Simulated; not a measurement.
CdSnAs₂, ordered on the wurtzite lattice (P3m1) with 4 atoms a cell was relaxed with 5 functionals, cell and atoms free, the symmetry of the start kept (meshes: PBE 6×6×4, r2SCAN 6×6×4, PBEsol 6×6×4, LDA 6×6×4, HSE06 6×6×2). The structure was generated, not taken from experiment, and needn't be the ground state; spin polarisation is off.

The LDA result:
```yaml
crystal:
  lattice:
    - [4.26230, 0.00000, 0.00000]
    - [-2.13115, 3.69126, 0.00000]
    - [0.00000, 0.00000, 6.94044]
  atoms:
    - { symbol: Cd, position: [0.33333, 0.66667, 0.97669] }
    - { symbol: Sn, position: [0.66667, 0.33333, 0.52071] }
    - { symbol: As, position: [0.33333, 0.66667, 0.36377] }
    - { symbol: As, position: [0.66667, 0.33333, 0.88883] }
```

Space group P3m1 (No. 156), trigonal; conventional cell a = 4.262 Å, c = 6.940 Å, 27.30 Å³ an atom. Around Cd lie 4 As at 2.54–2.69 Å; around Sn lie 4 As at 2.55–2.69 Å; around As lie 1 Cd at 2.69 Å and 3 Sn at 2.69 Å; around As lie 3 Cd at 2.54 Å and 1 Sn at 2.55 Å.

Problem. How does the cell change with PBEsol?

Solution. a = 4.308 Å, c = 7.012 Å; the volume differs by +3.2 % from LDA's. Around Cd lie 4 As at 2.56–2.73 Å; around Sn lie 4 As at 2.57–2.72 Å; around As lie 3 Sn at 2.72 Å and 1 Cd at 2.73 Å (further sites aren't listed).

Problem. What lattice does PBE give?

Solution. a = 4.383 Å, c = 7.150 Å; the volume differs by +8.9 % from LDA's. Around Cd lie 4 As at 2.60–2.81 Å; around Sn lie 4 As at 2.61–2.76 Å; around As lie 3 Sn at 2.76 Å and 1 Cd at 2.81 Å (further sites aren't listed).

Problem. Held at the r2SCAN cell, what mean stress do LDA and PBE find, and does its sign point to their own minimum?

Solution. Yes. LDA -2.42 GPa, and its relaxed volume is -5.0 % from r2SCAN's; PBE +1.80 GPa, and its relaxed volume is +3.5 % from r2SCAN's. Compression counts positive, so a positive stress asks for a larger cell.

The cell is metallic with PBE, r2SCAN, PBEsol, LDA, HSE06, and these meshes limit the relaxed cells of a metal.

Wall-clock times with 4 atoms in the input: LDA single point, 31 s; PBE band structure, 42 s; PBEsol relaxation, 63 s; LDA relaxation, 70 s; PBE relaxation, 71 s; r2SCAN relaxation, 1.7 min; HSE06 relaxation, 12 min. They ran on 2 threads of Intel Xeon at 2.5 GHz (Skylake/Cascade Lake). Launch command: `dft run input.yaml --threads 2 --pin off --max-ram 2211MiB --backend cpu --events-out ev --progress --plain --runs-dir out`. The times give a sense of scale, and aren't a controlled comparison. The hosts were shared, so the times are rough. The program was a development build.
